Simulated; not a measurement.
# ZrO₂: ⁹¹Zr nuclear quadrupole resonance

Cell: a structure deposited in the COD, ions relaxed with PBE at fixed cell.

Space group Pca2_1 (No. 29); a = 5.2600, b = 5.0680, c = 5.0770 Å.

```csv
site,Wyckoff,site symmetry,x,y,z
Zr,4a,1,0.9690,0.7329,0.7535
O5,4a,1,0.6315,0.9287,0.8894
O9,4a,1,0.7672,0.4610,0.0011
```

One atom of each set is listed.

Computed with an electronic-structure code: DFT, PBEsol, plane waves and PAW, scalar-relativistic, 420 eV cutoff, Γ-centred 6×6×6 k-points, Fermi–Dirac smearing 0.02 eV.

⁹¹Zr: I = 5/2, Q = -176.0 mb (year-2017 value). Static lattice, zero field.

Question: Predict the zero-field ⁹¹Zr lines of each site.

Answer: For I = 5/2 and η = 0 the lines are 3|C_Q|/20 and twice that; η pulls their ratio below 2. At large η the states mix, and weaker lines appear at sums of the main ones; lines under 5 % of the strongest are left out.

| site | atoms | V_zz (10²¹ V/m²) | C_Q (MHz) | η | line frequencies (MHz) |
| --- | --- | --- | --- | --- | --- |
| Zr | 4 | 4.42 | -18.8 | 0.82 | 4.40, 5.12, 9.52 |

Without spin–orbit coupling (the program notes it for Zr) the gradients can shift by some per cent, and by up to a factor of two, as the program warns.

The run behind this (12 atoms in its input) took 5.2 s of wall time on 4 threads of AMD EPYC 9R45 (Zen 5), with a peak memory of 0.77 GiB. Launch command: `dft run input.yaml --threads 4 --pin off --max-ram 8192MiB --backend cpu --events-out ev --progress --plain --runs-dir out`. The host was shared, so the time is rough. The program was a development build.
